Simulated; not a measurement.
This input for AlB2-type ThGa2 was spoiled on purpose:

```yaml
crystal:
  lattice:
    - [4.182142032885, -2.886730915205e-11, 0.0]
    - [-2.091071016417, 3.621841242727, 0.0]
    - [0.0, 0.0, 4.1682261225]
  atoms:
    - { symbol: Th, position: [0.0, 0.0, 0.0] }
    - { symbol: Ga, position: [0.3333333333333, 0.6666666666667, 0.5] }
    - { symbol: Ga, position: [0.6666666666667, 0.3333333333333, 0.5] }
basis:
  ecutwfc: 420
  ecutrho_ratio: 4
kpoints:
  mp_grid: { grid: [8, 8, 8] }
  KSPACING: 60
hamiltonian:
  xc: lda
scf:
  occupations: { method: gaussian, width: 0.05 }
  max_iter: 75
output:
  forces: true
  stress: true
```

Launched as:
```sh
dft run input.yaml --threads 4 --pin off --max-ram 4096MiB --backend cpu --events-out ev --progress --plain --runs-dir out
```

Task: What is wrong with it?

Result: A keyword of another program. Against the sound input: kpoints.KSPACING: 60 (the cap on iterations is only a precaution).

What the program printed:

```
Error: YAML parse error: error: line 15 column 3: unknown field `KSPACING`, expected one of mp_grid, list, band_path, initial_grid, further_shifts
  --> <input>:15:3
   |
```

The input was refused before any iteration. Run time: 0.03 s on 4 threads of Arm Neoverse N1, with other jobs on the host, peak memory 0.024 GiB. The run before the change (LDA, 420 eV, 8×8×8 mesh) gave:

| run | P (GPa) | gap on the mesh (eV) | cell moment (μB) | largest force component (eV/Å) |
| --- | --- | --- | --- | --- |
| sound | 0.0 | metal | – | 0.000 |

The start was a prototype's sites filled with these elements; the Crystallography Open Database holds the compound in this structure.
